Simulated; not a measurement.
Computed with DFT PBE, scalar-relativistic, plane waves, PAW. Settings: cutoff 420 eV, Γ-centred meshes spaced at most about 0.3 Å⁻¹, and about 0.25 Å⁻¹ or finer for metals (2π included), Gaussian smearing. No spin polarisation.

Temperature and zero-point effects are left out.

Question: Order these relaxed structures of B3Rh by energy, lowest first, with the energy over the lowest of them.
1.

```
CELL_PARAMETERS angstrom
2.90768 0.00000 0.00000
-1.45384 2.51812 0.00000
0.00000 0.00000 4.59739
ATOMIC_POSITIONS crystal
B 0.66667 0.33333 0.00000
B 0.33333 0.66667 0.82721
B 0.33333 0.66667 0.17279
Rh 0.66667 0.33333 0.50000
```

2.

```
CELL_PARAMETERS angstrom
3.05109 0.00000 0.00000
-1.52555 2.64232 0.00000
0.00000 0.00000 4.34470
ATOMIC_POSITIONS crystal
B 0.33333 0.66667 0.00000
B 0.66667 0.33333 0.00000
B 0.00000 0.00000 0.00000
Rh 0.00000 0.00000 0.50000
```

Answer: 1 (0 meV/atom), 2 (755 meV/atom). Forms: cell 1 P-6m2; cell 2 P6/mmm. Counting B atoms around Rh (those within 1.25 times the shortest such distance or 1.15 times the sum of covalent radii): cell 1 has Rh 8; cell 2 has Rh 2. Cell 1 and cell 2 both hold B–B nets. Both come from invented guesses.

Cells relaxed within their symmetry can be saddle points. Some candidate types were left out of the draw beforehand, so a known form may be missing.
